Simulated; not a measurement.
Method: PBE, scalar-relativistic; no spin polarisation; PAW, 420 eV, 8×8×8 k-mesh, Gaussian smearing of 0.05 eV; PAW files: the program's generated set soft_2.

A crystal of composition LaX3, relaxed at this level of theory, gives this pattern between 10° and 80°.

Cu Kα1 powder pattern (kinematic, no thermal factors).
```tsv
2θ (°)	relative intensity
17.80	2
25.28	2
31.09	100
36.05	51
40.48	1
44.54	1
51.91	37
61.75	44
64.82	13
76.47	6
```

Problem. Which lattice and cell does the pattern come from?

Solution. Cubic, space group Pm-3m (No. 221), a = 4.978 Å, b = 4.978 Å, c = 4.978 Å, α = 90.00°, β = 90.00°, γ = 90.00°. The line positions fix the lattice at most, not the space group, and lines under 1 % of the strongest aren't listed; this is the group of the computed cell.

The calculation on LaX3, where X is one element, gave:

```json
{
  "Band gap": "zero (metallic)",
  "Density of states at the Fermi level": "about 0.9 states/(eV·atom)",
  "Bader charges": "La 1.24; X -0.41 e",
  "f electrons (orthogonalised atomic orbitals)": "La 0.22",
  "Formation energy from the elements (0 K, uncorrected)": "-0.44 eV/atom",
  "Bulk modulus (Birch–Murnaghan)": "47 GPa",
  "Pressure derivative B0′": "4.6"
}
```

Sites: La on 1a, X on 3c.

Problem. Which element is X?
A. Hg
B. Tl
C. Bi
D. Pb

Solution. D. X is Pb, so the compound is LaPb3.

The start was a prototype's sites filled with these elements; the Crystallography Open Database holds the compound in this structure.

For elements this heavy, spin–orbit coupling would shift levels and gaps; it isn't included here. The relaxed cell is 4 % larger in volume than the cell of this structure in the Crystallography Open Database (29.52 Å³/atom, 1968).

Cost: 8 of the runs behind this (PBE single point; inputs of 4 atoms) needed 1.8 to 12 s of wall time each (median 2 s), on 4 threads of Intel Xeon Platinum 8488C (Sapphire Rapids). Launch command: `dft run input.yaml --threads 4 --pin off --max-ram 7168MiB --backend cpu --events-out ev --progress --plain --runs-dir out`. The hosts were shared, and the program was a development build.
